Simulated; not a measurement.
Method: DFT PBE, scalar-relativistic, plane waves, PAW. Settings: cutoff 420 eV, Γ-centred meshes spaced at most about 0.3 Å⁻¹, and about 0.25 Å⁻¹ or finer for metals (2π included), Gaussian smearing. No spin polarisation.

All energies are static (0 K, no zero-point motion).

Two relaxed structures of GaP3O6:

A.

```
Ga P O
1.0
     0.00000    3.65469    3.65469
     3.65469    0.00000    3.65469
     3.65469    3.65469    0.00000
Ga P O
1 3 6
Cartesian
  0.0000 0.0000 0.0000
  1.8273 1.8273 1.8273
  5.4820 5.4820 5.4820
  3.6547 3.6547 3.6547
  1.9435 3.6547 3.6547
  5.3659 3.6547 3.6547
  3.6547 1.9435 3.6547
  3.6547 5.3659 3.6547
  3.6547 3.6547 1.9435
  3.6547 3.6547 5.3659
```

B.

```
Ga P O
1.0
    -3.22489    3.22489    3.33408
     3.22489   -3.22489    3.33408
     3.22489    3.22489   -3.33408
Ga P O
1 3 6
Direct
  0.00000 0.00000 0.00000
  0.75000 0.25000 0.50000
  0.50000 0.50000 0.00000
  0.25000 0.75000 0.50000
  0.00000 0.68133 0.68133
  0.68133 0.00000 0.68133
  0.31867 0.00000 0.31867
  0.00000 0.31867 0.31867
  0.27418 0.27418 0.00000
  0.72582 0.72582 0.00000
```

Question: Which is lower in energy, and by how much?

Answer: A is lower, by 39 meV/atom. A has space group Fm-3m (No. 225), 9.8 Å³/atom and no gap on its mesh; B has space group I4/mmm (No. 139), 13.9 Å³/atom and no gap. Counting O atoms around Ga and P (those within 1.25 times the shortest such distance or 1.15 times the sum of covalent radii, 1.27 where that leaves under three; a plus sign parts nearer from farther groups; the shortest distance is added where it exceeds 1.18 times the sum of covalent radii; a slash parts the counts of unlike sites), A has Ga 6, P 6/12 from 2.6 Å and B has Ga 2+4, P 2/4. The denser one is the lower, and pressure would at first widen the difference. Both come from invented guesses.

A magnetic state wasn't ruled out in cells without spin, among them Fm-3m, I4/mmm. Cells relaxed within their symmetry can be saddle points.
